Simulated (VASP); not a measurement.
**Ag (an interface model): single point with PBE**

Crystal: Ag (an interface model).

```xyz
5
Lattice="2.9308 0.0000 0.0000 -1.4654 2.5381 0.0000 0.0000 0.0000 11.9781" Properties=species:S:1:pos:R:3 pbc="T T T"
Ag    0.0000    0.0000    0.0027
Ag    0.0000    1.6921    2.3983
Ag    1.4654    0.8460    4.7912
Ag    0.0000    0.0000    7.1842
Ag    0.0000    1.6921    9.5798
```

The cell was built by a generator and needn't be a form met in nature.

```
Program             : VASP 6.6.1
Task                : single point
Functional          : PBE
Potentials or basis : VASP PAW PBE potentials, release 64 (Ag)
Cutoff              : 520 eV
k mesh              : 18 × 18 × 7
Occupations         : methfessel-paxton, width 0.1 eV
Spin                : no spin polarisation
```

| Quantity | Value |
| --- | --- |
| Pressure | 0.0 GPa |
| Largest force | 0.010 eV/Å |
| Band gap on the k mesh | none (metal or under the smearing width) |

Forces in eV/Å, atoms in the order of the input:
```
Ag   0.000  0.000  0.004
Ag   0.000  0.000  0.010
Ag   0.000  0.000  0.000
Ag   0.000  0.000 -0.010
Ag   0.000  0.000 -0.004
```

Stress tensor (GPa, compression positive):
```
 0.09  0.00  0.00
 0.00  0.09  0.00
 0.00  0.00 -0.09
```

Levels at points of the mesh, in eV from the Fermi level:
```csv
k point,band 26,band 27,band 28,band 29,band 30,band 31
"(0.00, 0.00, 0.00)",-3.15,-3.06,-3.06,-1.82,-1.82,5.37
"(0.50, 0.00, 0.00)",0.01,0.25,1.12,1.13,1.53,3.60
```

Wall time 2.1 min on 2 MPI ranks on Intel(R) Xeon(R) 6975P-C (Granite Rapids) (shared host), peak memory 0.55 GiB a rank.
